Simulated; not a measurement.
**LuAs3: relaxation**

Run with:

```bash
dft run input.yaml --threads 2 --pin off --max-ram 3584MiB --backend cpu --events-out ev --progress --plain --runs-dir out
```

Input:

```yaml
crystal:
  lattice:
    - [4.40856651, 0.00983718, -0.01385602]
    - [0.00983718, 4.38366827, -0.00597376]
    - [-0.01385602, -0.00597376, 4.3991734]
  atoms:
    - { symbol: Lu, position: [0.008441, 0.980366, 0.97241] }
    - { symbol: As, position: [0.00429, 0.491711, 0.497137] }
    - { symbol: As, position: [0.516651, 0.036732, 0.522508] }
    - { symbol: As, position: [0.502517, 0.50743, 0.98033] }
kpoints:
  mp_grid: { grid: [4, 4, 4], shift: [0.0, 0.0, 0.5] }
magnetization:
  noncollinear: true
  spin_orbit: true
scf:
  occupations: { method: fermi_dirac }
  lower_state_search: "off"
hamiltonian:
  pseudopotentials: { kind: paw_fr }
  xc: pbe
basis:
  ecutwfc: 420
  fft_grid_basis: typed
relax:
  max_steps: 80
  cell: { p_target: 0.0 }
  f_tol: 0.03
output:
  forces: true
  stress: true
  eigenvalues: true
  bader: true
  populations: true
  elf: true
  write_potential: true
  volumetric_format: npy
  dos:
    e_range: [-12, 8]
    de: 0.05
    projected: { site_lists: { As: [As], Lu: [Lu] } }
    method: { smearing: { sigma: 0.1, scheme: gaussian } }
  write_density: true
checkpoint:
  read: saved_state
```

Origin of the cell: a known structure type with other elements, at an estimated volume, so it need not be a known compound.

The smearing width isn't typed, so it takes its default of 0.1 eV.

The saved state is a converged single point of the same cell.

Steps («new basis» is an SCF on plane waves selected anew at the same cell):

| step | ΔF (meV/atom) | max force component (eV/Å) | P (GPa) | volume (Å³) | SCF iterations | step was |
| --- | --- | --- | --- | --- | --- | --- |
| 1 | 0.0 | 0.620 | -2.56 | 85.02 | 7 | accepted |
| 2 | -41.4 | 0.161 | 2.80 | 78.50 | 10 | accepted |
| 3 | -53.5 | 0.077 | -0.21 | 81.29 | 9 | accepted |
| 4 | -56.2 | 0.014 | 0.30 | 80.88 | 9 | accepted |
| 5 | -56.5 | 0.003 | 0.03 | 81.17 | 8 | accepted |
| 6 | -56.6 | 0.009 | -0.11 | 81.35 | 9 | accepted |
| 7 | -56.8 | 0.001 | 0.03 | 81.23 | 8 | accepted |
| 8 | -56.7 | 0.001 | 0.04 | 81.23 | 8 | new basis |
| 9 | -56.7 | 0.000 | -0.01 | 81.29 | 7 | accepted |
| 10 | -56.7 | 0.000 | -0.01 | 81.29 | 6 | new basis |

The starting structure.

Space group P1 (No. 1); the run's cell has a = 4.409 Å, b = 4.384 Å, c = 4.399 Å, α = 90.16°, β = 90.36°, γ = 89.74°. Shortest distances: As–As 2.88 Å, As–Lu 2.94 Å.

The relaxed structure.

Space group P4/mmm (No. 123); the run's cell has a = 4.164 Å, b = 4.165 Å, c = 4.687 Å, α = 90.00°, β = 90.00°, γ = 90.00°. Shortest distances: As–Lu 2.94 Å, As–As 2.94 Å.

```yaml
crystal:
  lattice:
    - [4.16409, 0.00000, -0.00078]
    - [0.00000, 4.16452, -0.00037]
    - [0.00086, 0.00034, 4.68749]
  atoms:
    - { symbol: Lu, position: [0.00797, 0.00408, 0.99306] }
    - { symbol: As, position: [0.00797, 0.50405, 0.49311] }
    - { symbol: As, position: [0.50797, 0.00404, 0.49310] }
    - { symbol: As, position: [0.50798, 0.50406, 0.99312] }
```

| Property | Result |
| --- | --- |
| Free energy lowered by | 56.7 meV/atom |
| Volume change | -4.38 % |
| Final pressure | -0.01 GPa |
| Relaxation steps listed | 10 |
| Formation energy (elements under the same functional, gases as molecules, uncorrected) | -0.399 eV/atom |
| Gap on the mesh | none (metal) |

Caveats: the k mesh is coarse if the cell is a metal.

The run took 8.9 min on 2 threads of Arm Neoverse V2, with other jobs on the host, peak memory 0.94 GiB, from a saved density.
